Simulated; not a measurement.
Level of theory: DFT PBE, scalar-relativistic, plane waves, PAW. All cells share a 420 eV cutoff and Γ-centred k meshes spaced about 0.3 Å⁻¹ or finer (0.25 for metals, 2π included). No spin polarisation.

Relaxed forms of Cs3LuO3:

Cell 1. Space group P1 (No. 1), triclinic, a = 3.871 Å, b = 7.050 Å, c = 7.833 Å, α = 115.3°, β = 91.3°, γ = 90.0°. Cs on its first site is surrounded by 2 O at 2.84–2.86 Å, 2 O at 3.19–3.32 Å and 1 Lu at 3.67 Å; Cs on its second site is surrounded by 4 O at 2.95–2.98 Å and 2 Lu at 3.52–3.54 Å; Lu has 2 O at 2.07 Å, 2 O at 2.20–2.21 Å, 3 Cs at 3.52–3.67 Å, 2 Lu at 3.87 Å and 4 Cs at 4.02–4.03 Å; O on its first site is surrounded by 1 Lu at 2.07 Å and 5 Cs at 2.86–3.06 Å; 3 more sites not described.

Cell 2. Space group Pm-3m (No. 221), cubic, a = 5.545 Å. Cs is surrounded by 4 O at 2.77 Å, 4 Lu at 3.92 Å and 8 Cs at 3.92 Å; Lu is surrounded by 6 O at 2.77 Å and 12 Cs at 3.92 Å; O has 2 Lu at 2.77 Å and 4 Cs at 2.77 Å.

Cell 3. Space group Immm (No. 71), orthorhombic, a = 4.716 Å, b = 7.654 Å, c = 11.061 Å. Cs on a site of symmetry mm2 is surrounded by 3 O at 2.95–3.11 Å, 2 Cs at 3.50 Å, 2 Lu at 3.77 Å, 4 O at 4.32 Å, 6 Cs at 4.51–4.72 Å and 2 Lu at 4.62 Å; Cs on a site of symmetry mmm has 4 O at 2.92 Å, 4 Cs at 3.50 Å, 2 O at 3.83 Å and 4 Lu at 4.49 Å; Lu has 2 O at 2.10 Å, 2 O at 2.36 Å, 4 Cs at 3.77 Å and 8 Cs at 4.49–4.62 Å; O on a site of symmetry m2m is surrounded by 1 Lu at 2.10 Å, 2 Cs at 2.92 Å and 2 Cs at 3.11 Å; 1 more site not described.

Their energies and Kohn–Sham gaps, in order of energy:

```tsv
row	ΔE (meV/atom)	gap on mesh (eV)
a	0	1.79
b	531	none
c	720	0.79
```

Question: Which row belongs to which cell?

Answer: Row a is cell 1, row b is cell 3, row c is cell 2. Counting O atoms around Cs and Lu (those within 1.25 times the shortest such distance or 1.15 times the sum of covalent radii; a plus sign parts nearer from farther groups; a slash parts the counts of unlike sites): cell 1 (P1, 27.6 Å³/atom) has Cs 2+2/4/4+2, Lu 4; cell 2 (Pm-3m, 24.4 Å³/atom) has Cs 4, Lu 6; cell 3 (Immm, 28.5 Å³/atom) has Cs 3/4, Lu 2+2.

Gaps are read on each cell's k mesh and can be smaller between its points; Kohn–Sham gaps at this level usually fall short of measured ones, and a small gap can close altogether. With atoms moved at random, cell 3 (by 0.53 eV/atom) fell into a lower structure and cell 1 came back. Cell 2 had no clear such test and can be a saddle point.

Wall time of the runs, where recorded: PBE cell relaxation (3 runs, 7 atoms), 89 s to 7.1 min each on 1 to 4 threads; PBE phonon run, 20 min on 3 threads. They ran on Arm Neoverse V1. Launch command of the longest: `dft run input.yaml --threads 3 --pin off --max-ram 7680MiB --backend cpu --events-out ev --progress --plain --runs-dir out`. Each time covers all that its run computed. The hosts were shared with other jobs. The program was a development build.
